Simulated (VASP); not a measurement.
# SnO₂: transport in the constant relaxation-time approximation

SnO₂, P4_2/mnm (no. 136), 6 atoms in the cell. LDA, Boltzmann transport, constant relaxation time; PAW potentials Sn_d, O (LDA set).

Dense mesh (KPOINTS_ELPH): 25 × 25 × 36.

## Input

INCAR:
```
SYSTEM = SnO2
PREC = Accurate
ENCUT = 520
EDIFF = 1E-8
LREAL = .False.
LASPH = .True.
LWAVE = .False.
LCHARG = .False.
ALGO = Normal
NELM = 100
ISMEAR = 0
SIGMA = 0.01
EFERMI = MIDGAP
GGA = CA
ELPH_MODE = TRANSPORT
ELPH_SCATTERING_APPROX = CRTA
TRANSPORT_RELAXATION_TIME = 1E-14
ELPH_ISMEAR = -24
ELPH_SELFEN_TEMPS = 300 500 700 900
ELPH_SELFEN_CARRIER_DEN = -1e19 -1e18 -1e16 1e16 1e18 1e19
TRANSPORT_NEDOS = 5001
ELPH_FERMI_NEDOS = 5001
KPAR = 4
ELPH_NBANDS = 34
```

KPOINTS:
```
Automatic mesh
0
Gamma
  8 8 11
  0 0 0
```

KPOINTS_ELPH:
```
Automatic mesh
0
Gamma
  25 25 36
  0 0 0
```

POSCAR:
```
SnO2
1.0
    4.7380000000      0.0000000000      0.0000000000
    0.0000000000      4.7380000000      0.0000000000
    0.0000000000      0.0000000000      3.1865000000
Sn O
2 4
Direct
    0.5000000000      0.5000000000      0.5000000000
    0.0000000000      0.0000000000      0.0000000000
    0.8071000000      0.1929000000      0.5000000000
    0.6929000000      0.6929000000      0.0000000000
    0.1929000000      0.8071000000      0.5000000000
    0.3071000000      0.3071000000      0.0000000000
```

Commands:
```
cat potpaw_LDA.64/Sn_d/POTCAR potpaw_LDA.64/O/POTCAR > POTCAR
mpirun -np 4 vasp_std > vasp.out
```

## Result

- Electron mobility at 300 K (cm^2/(V s)): 121
- Hole mobility at 300 K (cm^2/(V s)): 14
- Electrons less holes for that mobility (10^18 cm^-3): 0.01
- Holes less electrons for that mobility (10^18 cm^-3): 0.01
- Seebeck coefficient under electron doping at 300 K (uV/K): -656
- Seebeck coefficient under hole doping at 300 K (uV/K): 928

Transport by carrier density, chemical potential or approximation:

| approximation | T (K) | electrons less holes (cm^-3) | conductivity (S/m) | mobility (cm^2/(V s)) | Seebeck (uV/K) |
|---|---|---|---|---|---|
| CRTA | 300 | -1.00e+19 | 2.22e+03 | 13.9 | 336.2 |
| CRTA | 300 | -1.00e+18 | 224 | 14 | 532.2 |
| CRTA | 300 | -1.00e+16 | 2.25 | 14 | 928.3 |
| CRTA | 300 | 1.00e+16 | 19.4 | 121 | -655.8 |
| CRTA | 300 | 1.00e+18 | 1.88e+03 | 117 | -265.9 |
| CRTA | 300 | 1.00e+19 | 1.51e+04 | 94 | -105.0 |

Limits: Conductivity, mobility and heat conductivity scale with the typed relaxation time, here the same at all temperatures, so the change of scattering with temperature is missing; runs without spin-orbit coupling miss its shifts and splittings of the bands, which are large with heavy elements; mobilities and Seebeck coefficients hold at a net 1e+16 electrons or 1e+16 holes per cm3, the lowest densities typed.

VASP 6.6.1 took 752 s on 4 cores (Intel Xeon Platinum 8488C (Sapphire Rapids)), a shared host.
